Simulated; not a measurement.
Input

```yaml
crystal:
  lattice:
    - [3.2030520135, 0.0, 0.0]
    - [-1.6015260067, 2.7739244133, 0.0]
    - [0.0, 0.0, 10.461167876]
  atoms:
    - { symbol: Mg, position: [0.0, 0.0, 0.0] }
    - { symbol: Mg, position: [0.0, 0.0, 0.5] }
    - { symbol: Mg, position: [0.3333333333, 0.6666666667, 0.25] }
    - { symbol: Mg, position: [0.6666666667, 0.3333333333, 0.75] }
hamiltonian:
  xc: pbesol
  pseudopotentials:
    kind: paw
    paw:
      Mg: "pseudopotentials/Mg.paw"
basis:
  ecutwfc: 420
  fft_grid_basis: typed
kpoints:
  mp_grid: { grid: [11, 11, 3], shift: [0, 0, 0] }
magnetization:
  spin_polarized: false
scf:
  occupations: { method: fermi_dirac, width: 0.1 }
relax:
  max_steps: 60
  f_tol: 0.01
  cell: {}
```

Terminal output

```
Warning: the record states the generating functional pbe (its physics header spells it `PBE`), which answers neither for hamiltonian.xc's functional nor for the pbesol family's — results may be inconsistent (PPs are generated against a specific XC)
Engine: dft, x86_64-unknown-linux-gnu
Pseudopotentials: kind: paw
Pseudopotential: Mg, paw, valence charge 10, recommended cutoff 420 eV (normal) 
Functional definition: PBEsol
  exchange = pbesol_x
  correlation = pbesol_c
Crystal: 4 atoms, lattice volume = 92.948 Å³
Basis set: ecut = 420 eV, 1823 PW (Γ), exchange–correlation on 48×48×144 points (8 copies of the dense FFT grid, shifted against one another)
Bands: 24, of which v1, the nominal top of the filled ones, is band 20 counted from 1 (19 counted from 0)
Symmetry: 24 space group operations
Space group: P63/mmc (ITA 194), of the structure as read, at distance tolerance 4.5e-5 Å
k-points: 32 of 363
Non-local potential: Mg, projectors of the file, l = 0: 3, l = 1: 2, l = 2: 1
PAW form: soft (Blöchl's): semilocal exchange-correlation on the pseudo side does not see the compensation charge
PAW frozen core: Mg, regenerated for the run's functional, and the local potential with it (the file was generated under x = pbe(κ = 0.804, μ = 0.2195149727645171), c = pbe(β = 0.06672455060314922))
PAW one-centre angular grid: Mg, 110 points (default); XC on 64 Gauss nodes
Initial density: superposition of atomic densities (neutral atoms: chi_scale 0, normalization atom), corrected by the library's trained network
Initial wavefunctions: pseudopotential atomic-orbital guess
Functional: x = pbesol(κ = 0.804, μ = 0.12345679012345678), c = pbesol(β = 0.046)
SCF iter   1: F=—  HF=-7648.222783 eV  |F-HF|=—  |Δ(HF+E_count)|=         —  Δρ=2.10e-3  dr2=2.17e-3  ethr=1.77e-3  ⟨swp⟩=5.8  Hψ=3577  notcnv=0
SCF iter   2: F=—  HF=-7648.220807 eV  |F-HF|=—  |Δ(HF+E_count)|=   1.98e-3  Δρ=9.18e-4  dr2=6.42e-4  ethr=5.42e-6  ⟨swp⟩=2.1  Hψ=1540  notcnv=0
SCF iter   3: F=—  HF=-7648.220654 eV  |F-HF|=—  |Δ(HF+E_count)|=   1.53e-4  Δρ=3.12e-4  dr2=1.20e-4  ethr=1.60e-6  ⟨swp⟩=2.7  Hψ=1533  notcnv=0
SCF iter   4: F=—  HF=-7648.220643 eV  |F-HF|=—  |Δ(HF+E_count)|=   1.13e-5  Δρ=3.56e-5  dr2=9.98e-7  ethr=2.99e-7  ⟨swp⟩=1.4  Hψ=802  notcnv=0
SCF iter   5: F=—  HF=-7648.220665 eV  |F-HF|=—  |Δ(HF+E_count)|=   2.25e-5  Δρ=9.35e-6  dr2=8.71e-8  ethr=2.49e-9  ⟨swp⟩=2.0  Hψ=1351  notcnv=0
SCF iter   6: F=-7648.220665 eV  HF=-7648.220665 eV  |F-HF|=3.56e-9  |Δ(HF+E_count)|=   2.78e-8  Δρ=2.33e-6  dr2=4.74e-9  ethr=2.18e-10  ⟨swp⟩=2.1  Hψ=2897  notcnv=0
SCF 1 converged in 6 iterations: F = -7648.220665 eV  dr2 = 4.74e-9
relax step   1: F+E_penalty+E_count = -7648.22066515 eV  Δ(F+E_penalty+E_count) = +0.000e0 eV  max|allowed force component| = 1.735e-17 eV/Å  Δτ_max = 0.0000 Å  P = -1.017 GPa  Ω = 92.948 Å³  (6 SCF iters, dr2 threshold 1.00e-7 eV, accepted)
Crystal: 4 atoms, lattice volume = 90.663 Å³
...
relax step   3: F+E_penalty+E_count = -7648.22958087 eV  Δ(F+E_penalty+E_count) = -2.015e-4 eV  max|allowed force component| = 9.252e-17 eV/Å  Δτ_max = 0.0000 Å  P = +0.007 GPa  Ω = 90.266 Å³  energy of the carried Pulay correction = +3.869e-5 eV  (3 SCF iters, dr2 threshold 9.95e-8 eV, accepted)
Initial wavefunctions: pseudopotential atomic-orbital guess (no wavefunctions were taken with the density)
iter 1 solved again at ethr=2.89e-9 eV; its pass at ethr=3.10e-3 eV (dr2=1.15e-6 eV) is discarded
SCF iter   1: F=—  HF=-7648.229543 eV  |F-HF|=—  |Δ(HF+E_count)|=         —  Δρ=1.17e-5  dr2=8.97e-8  ethr=2.89e-9  ⟨swp⟩=3.4  Hψ=5867  notcnv=0
SCF iter   2: F=—  HF=-7648.229541 eV  |F-HF|=—  |Δ(HF+E_count)|=   2.05e-6  Δρ=7.23e-6  dr2=4.61e-8  ethr=2.24e-10  ⟨swp⟩=2.9  Hψ=1437  notcnv=0
SCF iter   3: F=—  HF=-7648.229541 eV  |F-HF|=—  |Δ(HF+E_count)|=   1.33e-8  Δρ=1.21e-6  dr2=1.73e-9  ethr=1.15e-10  ⟨swp⟩=1.0  Hψ=768  notcnv=0
SCF iter   4: F=-7648.229541 eV  HF=-7648.229541 eV  |F-HF|=1.82e-12  |Δ(HF+E_count)|=  4.35e-10  Δρ=2.31e-7  dr2=3.11e-11  ethr=1.00e-12  ⟨swp⟩=3.7  Hψ=3135  notcnv=0
SCF 4 converged in 4 iterations: F = -7648.229541 eV  dr2 = 3.11e-11
relax step   4: F+E_penalty+E_count = -7648.22954121 eV  Δ(F+E_penalty+E_count) = +3.965e-5 eV  max|allowed force component| = 1.735e-17 eV/Å  Δτ_max = 0.0000 Å  P = +0.008 GPa  Ω = 90.266 Å³  stress off target by 8.19e-3 GPa  SCF on the basis re-selected at this cell (its energy is not comparable with the rows above)  (4 SCF iters)
basis re-selected at this cell: Δ(F+E_penalty+E_count) = +3.965e-5 eV, ΔP = +0.000 GPa vs the last step (what re-selecting the basis moved, of the pressure what is left beyond the Pulay correction that the steps carried, after the strain that the cell walked since its last selection, with what the two solves' SCF thresholds leave and, on support functions, any second-order correction that the steps lacked; it is no measure of the basis error at this ecutwfc). This SCF's stress stands 8.19e-3 GPa from its target on what of the cell is left free (relax.cell.stress_tol is 5.00e-2 GPa) and its largest allowed force component is 1.73e-17 eV/Å (relax.f_tol is 1.00e-2 eV/Å): within both
SCF converged after 4 iterations
Free energy (F): -7648.229541 eV
Harris-Foulkes:  -7648.229541 eV  (|F-HF|=1.82e-12)
Internal energy: -7648.188194 eV  (E = F + TS)
E sigma→0 (E₀):  -7648.208868 eV
Entropy (-TS):   -0.041347 eV (-10.337 meV/atom)
Fermi energy:    5.738396 eV
--- Per-component energies (eV) ---
  E_band       = -1418.702799
  E_kinetic    = 299.844710
  E_local      = -6454.667691  (includes V_loc(G=0)·N_el)
  E_nonlocal   = 385.515116
  E_hartree    = 2302.104453
  E_xc         = -112.686634
  E_vxc        = -146.101129  (∫ρ·V_xc dr)
  E_paw        = -1125.081534  (= ΣΔE_a)
  E_vpaw       = -107.502904  (= ΣTr[D̂ρ^β])
  E_aug_tail   = -0.000009  (compensation charges beyond the density's cutoff)
  E_ewald      = -2943.452053
  E_core_change = 0.235449  (= ΣΔE_core)
  E_smearing   = -0.041347  (= −TS)
  E_closure    = 0.000000  (closes the sum)
  Σ components = -7648.229541   (vs F -7648.229541, Δ=0.00e0)
--- Forces (eV/Å), atoms counted from 1 ---
  atom   1  Mg    -0.00000000    -0.00000000    -0.00000000
  atom   2  Mg    -0.00000000    -0.00000000     0.00000000
  atom   3  Mg     0.00000000    -0.00000000     0.00000000
  atom   4  Mg     0.00000000     0.00000000     0.00000000
  max |Σ_I F_I| component: 1.85e-17 eV/Å
--- Stress (GPa, compression-positive) ---
        0.007214      -0.000000       0.000000
       -0.000000       0.007214       0.000000
        0.000000       0.000000       0.008192
  P = ⅓ Tr σ = 0.0075 GPa (0.075 kbar)
--- Relaxed structure (3 steps of the walk, 3 accepted, 1 SCFs on fresh bases) ---
  F+E_penalty+E_count = -7648.22954121 eV   max|allowed force component| = 1.735e-17 eV/Å   (the final SCF, on the basis selected at the relaxed cell)
  cell:  # Å, volume = 90.2658 Å³
    - [3.1763805596736883, -2.8627169116598435e-11, 0.0]
    - [-1.5881902798120524, 2.750826256778761, 0.0]
    - [0.0, 0.0, 10.330646028248385]
  atoms:
    - { symbol: Mg, position: [1.8376076914332152e-34, -2.4879008721965864e-34, 0.0] }
    - { symbol: Mg, position: [1.7095784077625713e-34, 4.6286527856954983e-35, 0.5] }
    - { symbol: Mg, position: [0.33333333333333326, 0.6666666666666666, 0.25] }
    - { symbol: Mg, position: [0.6666666666666667, 0.3333333333333333, 0.7500000000000001] }
```

Cost: the PBEsol relaxation behind this (4 atoms in its input) took 3 s of wall time on 2 threads of Intel Xeon 6975P-C (Granite Rapids). The host was shared, and the program was a development build.
